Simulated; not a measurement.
All numbers below come from DFT PBE, scalar-relativistic, plane waves, PAW. Settings: cutoff 420 eV, Γ-centred meshes spaced at most about 0.3 Å⁻¹, and about 0.25 Å⁻¹ or finer for metals (2π included), Gaussian smearing. No spin polarisation in the final relaxations.

These are static total energies at zero pressure.

Two relaxed structures of Ga₄Sb₃As:

A.

```cif
data_structure
_symmetry_space_group_name_H-M 'P-4m2'
_symmetry_Int_Tables_number 115
_cell_length_a 4.3146
_cell_length_b 4.3146
_cell_length_c 12.1934
_cell_angle_alpha 90.000
_cell_angle_beta 90.000
_cell_angle_gamma 90.000
_cell_volume 226.99
loop_
_atom_site_label
_atom_site_type_symbol
_atom_site_symmetry_multiplicity
_atom_site_Wyckoff_symbol
_atom_site_fract_x
_atom_site_fract_y
_atom_site_fract_z
_atom_site_occupancy
Ga1 Ga 2 g 0.50000 0.00000 0.87073 1
Ga2 Ga 2 g 0.50000 0.00000 0.38740 1
Sb1 Sb 1 a 0.00000 0.00000 0.00000 1
Sb2 Sb 2 f 0.50000 0.50000 0.25819 1
As1 As 1 d 0.00000 0.00000 0.50000 1
```

B.

```cif
data_structure
_symmetry_space_group_name_H-M 'I-42m'
_symmetry_Int_Tables_number 121
_cell_length_a 6.0995
_cell_length_b 6.0995
_cell_length_c 12.1787
_cell_angle_alpha 90.000
_cell_angle_beta 90.000
_cell_angle_gamma 90.000
_cell_volume 453.10
loop_
_atom_site_label
_atom_site_type_symbol
_atom_site_symmetry_multiplicity
_atom_site_Wyckoff_symbol
_atom_site_fract_x
_atom_site_fract_y
_atom_site_fract_z
_atom_site_occupancy
Ga1 Ga 8 i 0.26252 0.26252 0.37932 1
Sb1 Sb 2 b 0.50000 0.50000 0.00000 1
Sb2 Sb 4 d 0.00000 0.50000 0.25000 1
As1 As 2 a 0.00000 0.00000 0.00000 1
```

Question: Which placement of the atoms is lower in energy, and by how much?

Answer: B is lower, by 7 meV/atom. The two share one framework of sites and differ in which element sits where. A has Sb and As ordered on zinc blende sites, space group P-4m2 (No. 115), 28.4 Å³/atom and no gap on its mesh; B has Sb and As ordered on zinc blende sites, space group I-42m (No. 121), 28.3 Å³/atom and no gap. Counting As or Sb atoms around Ga (for each partner element, those within 1.25 times its shortest distance or 1.15 times the sum of covalent radii, where it is the nearest in units of that sum or under 1.3), A and B both have Ga 4. In A, around Ga on its first site lie 4 Sb at 2.67 Å; Sb on a site of symmetry -4m2 is surrounded by 4 Ga at 2.67 Å; As has 4 Ga at 2.56 Å; 2 more sites not described. In B, Ga has 1 As at 2.52 Å and 3 Sb at 2.67–2.70 Å; around Sb on a site of symmetry -42m lie 4 Ga at 2.70 Å; around As lie 4 Ga at 2.52 Å; 1 more site not described. Both come from invented guesses.

Spin–orbit coupling, which can matter for Sb, is left out. The zero gap of P-4m2, I-42m may come from the functional, which often closes small gaps. Cells relaxed within their symmetry can be saddle points.

Of two of the runs behind this (PBE cell relaxation; inputs of 8 atoms), the shorter took 19 min of wall time and the longer 22 min, on one thread of Intel Xeon at 2.5 GHz (Skylake/Cascade Lake). Launch command: `dft run input.yaml --threads 1 --pin off --max-ram 2560MiB --backend cpu --events-out ev --progress --plain --runs-dir out`. The hosts were shared, so the times are rough. The program was a development build.
